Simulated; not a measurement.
**Ga started on an Al site next to Ga started on an Al site in spinel ZnAl2O4, 56 atoms, charge 0**

The calculation used DFT, PBEsol, PAW, plane waves.

Command:

```sh
dft run in.yaml --threads 7 --pin off --max-ram 13300MiB --runs-dir r --events-out ev --progress --plain
```

The input less its lattice and atoms:

```yaml
crystal:
  symmetry: { detect: false }
kpoints:
  mp_grid: { grid: [1, 1, 1], shift: [0.25, 0.25, 0.25] }
hamiltonian:
  xc: pbesol
scf:
  occupations: { method: fermi_dirac, width: 0.01 }
relax:
  f_tol: 0.03
  max_steps: 80
  escape_saddle: false
  adjacent_minimum: "off"
output:
  forces: true
  eigenvalues: true
  populations: true
```

Start:

```xyz
56
Lattice="8.0908 0.0000 0.0000 0.0000 8.0908 0.0000 0.0000 0.0000 8.0908" Properties=species:S:1:pos:R:3 pbc="T T T"
Zn    7.0791    3.0520    2.9970
Zn    3.0691    7.1259    3.0437
Zn    3.0037    3.0237    7.0621
Zn    1.0293    1.0076    1.0165
Zn    7.0774    7.0364    7.0455
Zn    5.0547    5.0174    1.0028
Zn    5.0885    1.0297    5.0381
Zn    0.9828    5.0951    5.0416
Al    4.0531    0.0026    8.0611
Al    6.0710    2.0704    8.0752
Al    6.0808    0.0021    2.0254
Al    0.0211    4.0419    8.0859
Al    2.0186    6.0606    8.0577
Al    0.0446    0.0007    4.0484
Al    2.0224    4.0569    2.0178
Al    4.0738    2.0225    2.0545
Al    6.0795    6.0531    4.0207
Al    2.0610    0.0007    6.1128
Al    6.0753    4.0314    6.0580
Al    0.0126    6.0315    2.0260
Al    8.0730    2.0415    6.0693
Al    4.0400    6.0636    6.0798
O     4.2026    0.1209    1.8873
O     5.9685    1.9130    1.8943
O     4.1633    1.9087    0.0475
O     5.9908    0.1337    0.1039
O     0.0971    4.1445    1.8687
O     1.9086    5.9697    1.9109
O     0.1420    5.9588    0.1204
O     1.9052    4.1874    0.1183
O     0.1031    0.1198    5.9509
O     1.8972    1.9215    5.9485
O     0.1099    1.9012    4.1764
O     1.9087    0.0878    4.1500
O     2.1230    2.1508    2.1140
O     3.9364    3.9660    2.1295
O     3.9017    2.1256    3.9234
O     2.1492    3.9041    3.9522
O     4.1487    4.1354    5.9886
O     5.9622    5.9625    5.9628
O     4.1565    5.9533    4.1439
O     5.9565    4.1433    4.1544
O     6.2278    6.1549    2.1453
O     7.9559    7.9757    2.1326
O     7.9447    6.1879    3.9553
O     6.2260    7.9805    3.9588
O     6.1721    2.1268    6.1610
O     7.9813    3.9329    6.2337
O     7.9623    2.1573    8.0024
O     6.1851    3.9888    8.0065
O     2.1548    6.2346    6.1543
O     3.9445    7.9640    6.1825
O     3.9518    6.1776    7.9443
O     2.1518    7.9568    7.9866
Ga    4.0453    4.0739    4.0585
Ga    1.9904    2.0112    4.0485
```

Steps:

| step | energy less the first (eV) | largest force component (eV/Å) |
| --- | --- | --- |
| start | 0.000 | 1.724 |
| 1 | -0.692 | 0.788 |
| 2 | -1.007 | 0.069 |
| 3 | -1.008 | 0.012 |

A structure on the way, about -0.69 eV from the start:

```
Zn Al O Ga
1.0
     8.09081    0.00000    0.00000
     0.00000    8.09081    0.00000
     0.00000    0.00000    8.09081
Zn Al O Ga
8 14 32 2
Direct
  0.87526 0.37756 0.37067
  0.37721 0.87875 0.37609
  0.37440 0.37378 0.87399
  0.12606 0.12431 0.12446
  0.87407 0.87098 0.87137
  0.62554 0.62057 0.12251
  0.62970 0.12707 0.62529
  0.12208 0.62944 0.62403
  0.50136 0.00032 0.99794
  0.75105 0.25216 0.99963
  0.75172 0.00051 0.24912
  0.00266 0.49944 0.99889
  0.24892 0.74957 0.99827
  0.00180 0.99960 0.50072
  0.25056 0.50116 0.24703
  0.50304 0.24843 0.25241
  0.75235 0.75041 0.49719
  0.25290 0.99853 0.75471
  0.75196 0.49994 0.74962
  0.99996 0.74801 0.24849
  0.99889 0.25036 0.75018
  0.50016 0.75172 0.75303
  0.51804 0.01331 0.23501
  0.73676 0.23690 0.23565
  0.51555 0.23549 0.00876
  0.73935 0.01419 0.01289
  0.01308 0.51400 0.23228
  0.23459 0.73689 0.23763
  0.01619 0.73670 0.01305
  0.23654 0.51680 0.01253
  0.01294 0.01360 0.73616
  0.23549 0.23551 0.73909
  0.01023 0.23521 0.51554
  0.23331 0.00860 0.51324
  0.26357 0.26575 0.25749
  0.48640 0.48727 0.25906
  0.48706 0.25996 0.48371
  0.26194 0.48758 0.48537
  0.51491 0.51446 0.74171
  0.73679 0.73703 0.73592
  0.51541 0.74000 0.51440
  0.74026 0.51444 0.51481
  0.76697 0.76177 0.26442
  0.98430 0.98723 0.26378
  0.98412 0.76358 0.48703
  0.76562 0.98759 0.48718
  0.76441 0.26502 0.76348
  0.98750 0.48509 0.76793
  0.98499 0.26577 0.98778
  0.76486 0.48853 0.98836
  0.26572 0.76745 0.76279
  0.48649 0.98689 0.76474
  0.48722 0.76387 0.98440
  0.26576 0.98457 0.98702
  0.50032 0.50388 0.50046
  0.24685 0.24943 0.49993
```

End:

```
Zn Al O Ga
1.0
     8.09081    0.00000    0.00000
     0.00000    8.09081    0.00000
     0.00000    0.00000    8.09081
Zn Al O Ga
8 14 32 2
Direct
  0.87533 0.37526 0.37261
  0.37542 0.87503 0.37255
  0.37547 0.37503 0.87598
  0.12379 0.12360 0.12307
  0.87545 0.87515 0.87635
  0.62763 0.62736 0.12318
  0.62759 0.12381 0.62669
  0.12416 0.62720 0.62689
  0.50071 0.00032 0.99963
  0.75066 0.25033 0.99969
  0.75061 0.00027 0.24974
  0.00067 0.50030 0.99957
  0.25063 0.75041 0.99963
  0.99901 0.99855 0.50080
  0.25015 0.50078 0.24602
  0.50115 0.24970 0.24616
  0.75228 0.75193 0.50084
  0.24956 0.99879 0.75135
  0.75223 0.50145 0.75144
  0.00064 0.75020 0.24971
  0.99893 0.24916 0.75126
  0.50179 0.75201 0.75139
  0.51456 0.01388 0.23495
  0.73686 0.23622 0.23472
  0.51548 0.23553 0.01191
  0.73690 0.01415 0.01400
  0.01427 0.51409 0.23487
  0.23660 0.73648 0.23466
  0.01449 0.73658 0.01396
  0.23592 0.51516 0.01180
  0.01354 0.01320 0.73729
  0.23456 0.23432 0.74242
  0.00624 0.23355 0.51554
  0.23394 0.00604 0.51557
  0.26552 0.26515 0.25473
  0.48575 0.48536 0.25459
  0.49214 0.25867 0.48137
  0.25895 0.49184 0.48131
  0.51665 0.51639 0.74283
  0.73761 0.73733 0.73712
  0.51743 0.74470 0.51577
  0.74498 0.51708 0.51582
  0.76483 0.76445 0.26411
  0.98656 0.98616 0.26385
  0.98665 0.76413 0.48578
  0.76455 0.98626 0.48585
  0.76383 0.26495 0.76459
  0.98751 0.48588 0.76431
  0.98560 0.26386 0.98624
  0.76557 0.48668 0.98642
  0.26524 0.76367 0.76455
  0.48625 0.98728 0.76437
  0.48704 0.76526 0.98638
  0.26428 0.98537 0.98633
  0.50213 0.50192 0.49848
  0.24892 0.24871 0.49821
```

Self-consistency was reached.

Time: 22 s of wall time on 7 threads of a Neoverse-V2 processor, on a host shared with other runs; peak host memory 1.2 GiB.

Task: How much energy did the relaxation gain, and which atom moved most?

Result: 1.01 eV in 3 steps, from a start with small random displacements; atom 38 (O) moved 0.11 Å, the median atom 0.04 Å (drift of the whole cell removed).

The one k point has no symmetry partners, which can distort the end along one axis.
